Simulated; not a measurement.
# CaI2: from a first guess to the relaxed CdI2 type

First guess:

```xyz
3
Lattice="4.1650 0.0000 0.0000 -2.0825 3.6070 0.0000 0.0000 0.0000 6.6640" Properties=species:S:1:pos:R:3 pbc="T T T"
Ca    0.0000    0.0000    0.0000
I     0.0000    2.4047    1.6660
I     2.0825    1.2023    4.9980
```

Method: DFT, PBE, PAW with the program's default frozen-core files, scalar-relativistic.

Cell and atoms relax within the symmetry of the start on a 11×11×6 k mesh with 0.03 eV Fermi–Dirac smearing.

The start is built from a prototype, known or not as a phase of this compound; the cutoff is 420 eV.

No spin–orbit coupling, which matters for the heavy atoms here.

**Question.** What is the pressure of the first guess?

**Answer.** 8.76 GPa.

**Question.** What does it relax to?

**Answer.** a = 4.544 Å, b = 4.544 Å, c = 7.869 Å, α = 90.00°, β = 90.00°, γ = 120.00° (conventional cell), 46.90 Å³ per atom:
```cif
data_structure
_symmetry_space_group_name_H-M 'P-3m1'
_symmetry_Int_Tables_number 164
_cell_length_a 4.5440
_cell_length_b 4.5440
_cell_length_c 7.8688
_cell_angle_alpha 90.000
_cell_angle_beta 90.000
_cell_angle_gamma 120.000
_cell_volume 140.71
loop_
_atom_site_label
_atom_site_type_symbol
_atom_site_symmetry_multiplicity
_atom_site_Wyckoff_symbol
_atom_site_fract_x
_atom_site_fract_y
_atom_site_fract_z
_atom_site_occupancy
Ca1 Ca 1 a 0.00000 0.00000 0.00000 1
I1 I 2 d 0.33333 0.66667 0.22402 1
```

**Question.** How much energy does the relaxation release?

**Answer.** 206 meV/atom.

The run behind this (3 atoms in its input) took 73 s on one thread of Intel Xeon 6975P-C (Granite Rapids), with a peak memory of 0.61 GiB. Launch command: `dft run input.yaml --threads 1 --pin off --max-ram 4096MiB --backend cpu --events-out ev --progress --plain --runs-dir out`. The host was shared, and the program was a development build.
